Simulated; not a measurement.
## GaN: from a guess to a relaxed structure

Method: DFT PBE, scalar-relativistic, plane waves, PAW. Cutoff 420 eV, Gaussian smearing, Γ-centred meshes. Cell and atoms relax first on a coarse mesh and then on a converged one. In between, the cell is made exact in the group found at 0.06 Å. The steps can't lower the symmetry of their start. No spin polarisation.

A trial structure of GaN was built thus: 4-connected net, two elements alternating (P4_2/mnm, No. 136). Its size is a rough estimate.

```
CELL_PARAMETERS angstrom
5.12379 0.00000 0.00000
0.00000 5.12379 0.00000
0.00000 0.00000 3.07518
ATOMIC_POSITIONS crystal
Ga 0.68050 0.68050 0.00000
Ga 0.18050 0.81950 0.50000
Ga 0.81950 0.18050 0.50000
Ga 0.31950 0.31950 0.00000
N 0.81950 0.81950 0.50000
N 0.18050 0.18050 0.50000
N 0.68050 0.31950 0.00000
N 0.31950 0.68050 0.00000
```

Energies over the elements count from the elements' standard structures at the same level (N₂ as a molecule), with no fitted energy shifts.

**Question.** Where does the relaxation end?

**Answer.** The symmetry stays P4_2/mnm (No. 136). The volume per atom grows by 22.0 %, from 10.1 to 12.3 Å³. The shortest distance goes from 1.84 Å (Ga–N) to 1.94 Å (Ga–N). The energy falls by about 0.30 eV/atom (the start's value is from the coarse mesh). Conventional cell: a = 5.535 Å, c = 3.214 Å. Ga is surrounded by 4 N at 1.94–2.00 Å; N has 4 Ga at 1.94–2.00 Å.

```yaml
crystal:
  lattice:
    - [5.53494, 0.00000, 0.00000]
    - [0.00000, 5.53494, 0.00000]
    - [0.00000, 0.00000, 3.21414]
  atoms:
    - { symbol: Ga, position: [0.67940, 0.67940, 0.00000] }
    - { symbol: Ga, position: [0.17940, 0.82060, 0.50000] }
    - { symbol: Ga, position: [0.82060, 0.17940, 0.50000] }
    - { symbol: Ga, position: [0.32060, 0.32060, 0.00000] }
    - { symbol: N, position: [0.81780, 0.81780, 0.50000] }
    - { symbol: N, position: [0.18220, 0.18220, 0.50000] }
    - { symbol: N, position: [0.68220, 0.31780, 0.00000] }
    - { symbol: N, position: [0.31780, 0.68220, 0.00000] }
```

**Question.** Give its energy and gap.

**Answer.**

| Property | Result |
| --- | --- |
| Energy over the elements | −0.396 eV/atom |
| Gap on the 6×6×8 mesh of the 8-atom cell | 1.74 eV |

It lies below the elements, which doesn't yet make it stable against other compounds or structures.

The last run used Gaussian smearing of 0.02 eV. Kohn–Sham gaps at this level usually fall short of measured ones. A later test with randomly moved atoms came back to the same energy, though modes that don't fit the test's cell weren't probed.

Wall time of the runs with 8 atoms in the input, where recorded: PBE single point, 5.3 s; PBE cell relaxation (2 runs), 55 to 61 s each. They ran on one thread of Arm Neoverse V1. Launch command: `dft run input.yaml --threads 1 --pin off --max-ram 2560MiB --backend cpu --events-out ev --progress --plain --runs-dir out`. The times give a sense of scale, and aren't a controlled comparison. The hosts were shared with other jobs. The program was a development build.
